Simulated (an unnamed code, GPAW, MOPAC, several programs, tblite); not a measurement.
# HfSeS (a single layer): cheap methods against density-functional theory, part 2 of 2

Aim: run HfSeS as a single layer in vacuum through methods of unlike cost and see what each gets.

Several programs; a static lattice, no spin polarisation. Earlier steps stand in the parts before.

## (8) r2SCAN (plane waves, the unnamed code)

input.yaml reads:

```yaml
crystal:
  lattice:
    - [3.6046176374, 0.0, 0.0]
    - [-1.8023088187, 3.1216904449, 0.0]
    - [0.0, 0.0, 31.1269876384]
  atoms:
    - { symbol: Hf, position: [0.3333333333, 0.6666666667, 0.2914821589] }
    - { symbol: S, position: [0.6666666667, 0.3333333333, 0.3395893016] }
    - { symbol: Se, position: [0.6666666667, 0.3333333333, 0.2363430261] }
  periodic: [true, true, false]
kpoints:
  mp_grid: { grid: [12, 12, 1] }
  band_path:
    path:
      - [0.0, 0.0, 0.0]
      - [0.5, 0.0, 0.0]
      - [0.3333333333, 0.3333333333, 0.0]
      - [-0.114583, 0.229167, 0.0]
      - [0.0, 0.411458, 0.0]
      - [0.4, 0.0, 0.0]
    npoints: 1
hamiltonian:
  xc: r2scan
scf:
  occupations: { method: fixed }
  n_extra_bands: 4
output:
  forces: true
  stress: true
  eigenvalues: true
```

Launch:

```
> dft run input.yaml --threads 2 --pin off --max-ram 2764MiB --backend cpu --events-out ev --progress --plain --runs-dir out
```

What it wrote:

```text
Warning: RAYON_NUM_THREADS=2 ignored (pool sized by the plan → 2); use --threads N
scf.n_extra_bands = 4 over 24 filled bands (N_el = 48.0): the run solves 28 bands
Engine: dft, aarch64-unknown-linux-gnu
Pseudopotentials: kind: paw
Pseudopotential: Hf, paw, valence charge 26, recommended cutoff 500 eV (meta_gga), Hf.paw
Pseudopotential: S, paw, valence charge 6, recommended cutoff 500 eV (meta_gga), S.paw
Pseudopotential: Se, paw, valence charge 16, recommended cutoff 500 eV (meta_gga), Se.paw
Functional definition: r2SCAN
  parameter k0 = 0.174
  parameter k1 = 0.065
  parameter a1 = 4.9479
  exchange = r2scan_x(k0 = k0, k1 = k1, a1 = a1)
  correlation = r2scan_c
Crystal: 3 atoms, lattice volume = 350.256 Å³
Basis set: ecut = 500 eV, 9005 PW (Γ), exchange–correlation on 108×108×960 points (64 copies of the dense FFT grid, shifted against one another)
Bands: 28, of which v1, the nominal top of the filled ones, is band 24 counted from 1 (23 counted from 0)
Symmetry: 6 space group operations
Space group: P3m1 (ITA 156), of the structure as read, at distance tolerance 7.0e-5 Å
k-points: 19 of 144 (time reversal used)
Non-local potential: Hf, projectors of the file, l = 0: 3, l = 1: 2, l = 2: 2, l = 3: 3
Non-local potential: S, projectors of the file, l = 0: 2, l = 1: 2, l = 2: 2
Non-local potential: Se, projectors of the file, l = 0: 2, l = 1: 2, l = 2: 3, l = 3: 1
PAW form: soft (Blöchl's): semilocal exchange-correlation on the pseudo side does not see the compensation charge
PAW frozen core: Hf, regenerated for the run's functional (the file was generated under x = pbe(κ = 0.804, μ = 0.2195149727645171), c = pbe(β = 0.06672455060314922))
PAW frozen core: S, regenerated for the run's functional (the file was generated under x = pbe(κ = 0.804, μ = 0.2195149727645171), c = pbe(β = 0.06672455060314922))
PAW frozen core: Se, regenerated for the run's functional (the file was generated under x = pbe(κ = 0.804, μ = 0.2195149727645171), c = pbe(β = 0.06672455060314922))
PAW one-centre angular grid: Hf, 974 points (default); XC on 160 Gauss nodes
PAW one-centre angular grid: S, 302 points (default); XC on 160 Gauss nodes
PAW one-centre angular grid: Se, 590 points (default); XC on 160 Gauss nodes
Initial density: superposition of atomic densities (neutral atoms: chi_scale 0, normalization atom), corrected by the library's trained network
Initial wavefunctions: pseudopotential atomic-orbital guess
Functional: x = r2scan, c = r2scan; τ floored in thin density (d = 2e-4 eV/Å³)
SCF iter   1: F=—  HF=-22121.321927 eV  |F-HF|=—  |Δ(HF+E_count)|=         —  Δρ=3.82e-3  dr2=1.51e-1  dr2_τ=5.64e-2  ethr=1.77e-3  ⟨swp⟩=7.0  Hψ=2532  notcnv=0  defer=35
preconditioner: auto → Resta (q_TF=auto, 1.959 Å⁻¹)  ε∞=1.8  [insulator: Δε(μ)=1.435 eV  Ē_g=12.227 eV  n_scr=18 (ndim 8)  ℏωp=10.9 eV  f_vac=0.783  ε∞_Penn≈1.8  vacuum switching on, ρ_ref=1.1e-2 e/Å³]
SCF iter   2: F=—  HF=-22121.355730 eV  |F-HF|=—  |Δ(HF+E_count)|=   3.38e-2  Δρ=3.03e-3  dr2=2.74e-1  dr2_τ=4.79e-3  ethr=3.15e-4  ⟨swp⟩=4.4  Hψ=1485  notcnv=0  defer=38
SCF iter   3: F=—  HF=-22121.331318 eV  |F-HF|=—  |Δ(HF+E_count)|=   2.44e-2  Δρ=1.60e-3  dr2=2.56e-2  dr2_τ=5.99e-4  ethr=3.15e-4  ⟨swp⟩=3.9  Hψ=812  notcnv=0  defer=38
SCF iter   4: F=—  HF=-22121.330801 eV  |F-HF|=—  |Δ(HF+E_count)|=   5.17e-4  Δρ=8.94e-4  dr2=2.46e-3  dr2_τ=8.52e-5  ethr=5.33e-5  ⟨swp⟩=2.6  Hψ=808  notcnv=0  defer=38
SCF iter   5: F=—  HF=-22121.332094 eV  |F-HF|=—  |Δ(HF+E_count)|=   1.29e-3  Δρ=2.30e-4  dr2=4.00e-4  dr2_τ=2.15e-5  ethr=5.12e-6  ⟨swp⟩=3.1  Hψ=1196  notcnv=0  defer=38
SCF iter   6: F=—  HF=-22121.332058 eV  |F-HF|=—  |Δ(HF+E_count)|=   3.61e-5  Δρ=1.15e-4  dr2=7.16e-5  dr2_τ=3.76e-6  ethr=8.32e-7  ⟨swp⟩=2.6  Hψ=1028  notcnv=0  defer=38
SCF iter   7: F=—  HF=-22121.332100 eV  |F-HF|=—  |Δ(HF+E_count)|=   4.20e-5  Δρ=3.57e-5  dr2=1.10e-5  dr2_τ=7.08e-7  ethr=1.49e-7  ⟨swp⟩=3.7  Hψ=1260  notcnv=0  defer=38
SCF iter   8: F=—  HF=-22121.332102 eV  |F-HF|=—  |Δ(HF+E_count)|=   2.07e-6  Δρ=1.21e-5  dr2=1.23e-6  dr2_τ=1.69e-8  ethr=2.29e-8  ⟨swp⟩=2.3  Hψ=811  notcnv=0  defer=36
SCF iter   9: F=-22121.332102 eV  HF=-22121.332102 eV  |F-HF|=1.31e-8  |Δ(HF+E_count)|=   2.44e-7  Δρ=2.95e-6  dr2=4.64e-8  dr2_τ=1.70e-9  ethr=2.08e-10  ⟨swp⟩=14.2  Hψ=4351  notcnv=0
SCF 1 converged in 9 iterations: F = -22121.332102 eV  dr2 = 4.64e-8
NSCF: frozen V_eff on 6 k-points
SCF converged after 9 iterations
Free energy (F): -22121.332102 eV
Harris-Foulkes:  -22121.332102 eV  (|F-HF|=1.31e-8)
Internal energy: -22121.332102 eV  (E = F + TS)
E sigma→0 (E₀):  -22121.332102 eV
Fermi energy:    -6.911600 eV
--- Per-component energies (eV) ---
  E_band       = -1350.985656
  E_kinetic    = 647.241504
  E_local      = -127862.501602  (includes V_loc(G=0)·N_el)
  E_nonlocal   = -1815.975017
  E_hartree    = 63261.488576
  E_xc         = -473.346731
  E_vxc        = -493.441669  (∫ρ·V_xc dr)
  E_paw        = -9485.073202  (= ΣΔE_a)
  E_vpaw       = 1626.538670  (= ΣTr[D̂ρ^β])
  E_aug_tail   = -0.000209  (compensation charges beyond the density's cutoff)
  E_vtau       = 24.206109  (kinetic-family band-sum trace: ∫τ·v_τ [+ j·A + Jᵃ·Aᵃ] dr)
  E_ewald      = 53608.387593
  E_core_change = -1.553015  (= ΣΔE_core)
  E_smearing   = -0.000000  (= −TS)
  E_closure    = -0.000000  (closes the sum)
  Σ components = -22121.332102   (vs F -22121.332102, Δ=0.00e0)
--- Forces (eV/Å), atoms counted from 1 ---
  atom   1  Hf     0.00000000    -0.00000000    -0.00048864
  atom   2  S      0.00000000    -0.00000000     0.00019543
  atom   3  Se     0.00000000    -0.00000000     0.00015379
  max |Σ_I F_I| component: 1.39e-4 eV/Å
--- 2D stress c σ (N/m, compression-positive) ---
       -0.010075       0.000000       0.000000
        0.000000      -0.010075       0.000000
        0.000000       0.000000       0.000000
  P = ½ c Tr σ = -0.0101 N/m
--- Band table (eV; the first three rows and the last of 19) ---
[... 4 lines left out ...]
```

It took 24 s on 2 threads of Arm Neoverse V2, shared host; peak memory 1.2 GiB.

Gap 1.29 eV.

## (9) All methods side by side

Run the same way but not shown above: PBE/single-zeta, PBE.

Gap and time are those of the single point on the reference cell. Times are rough (shared host). GLLB-SC's gap includes its derivative discontinuity.

```csv
method,kind,gap (eV),atoms computed,CPU time
PM6,semi-empirical,–,27,–
PM7,semi-empirical,–,27,–
GFN1-xTB (tblite),tight binding,1.11,27,–
GFN2-xTB (tblite),tight binding,0.63,27,–
PBE/single-zeta,small basis,0.73,3,–
coarse PBE,low cutoff and mesh,0.96,3,5.4 s
GLLB-SC,model potential,1.96,3,–
PBE,plane waves,0.97,3,20 s
r2SCAN,plane waves,1.29,3,48 s
```

## (10) Summary of results

What follows sums up all 2 parts.

| quantity | value |
| --- | --- |
| r2SCAN | gap 1.29 eV |
| gap: nearest and farthest of the other methods | GFN1-xTB (tblite) (-0.17 eV), GLLB-SC (+0.68 eV) |

In words: For the gap, of the 5 methods compared (full PBE left aside), GFN1-xTB (tblite) comes nearest to r2SCAN and GLLB-SC is farthest. A minimal basis or a coarse cutoff and mesh shifts results by its own error, so closeness to r2SCAN can be chance. Cluster runs see only the k-points that fold onto the zone centre, so their gaps can miss the band edges. GLLB-SC is compared with its derivative discontinuity added. PM7, PM6 ended in an unphysical state and are left out of the comparison. r2SCAN is a yardstick, not the truth: it usually gives gaps below the measured ones. Spin-orbit coupling is left out throughout.
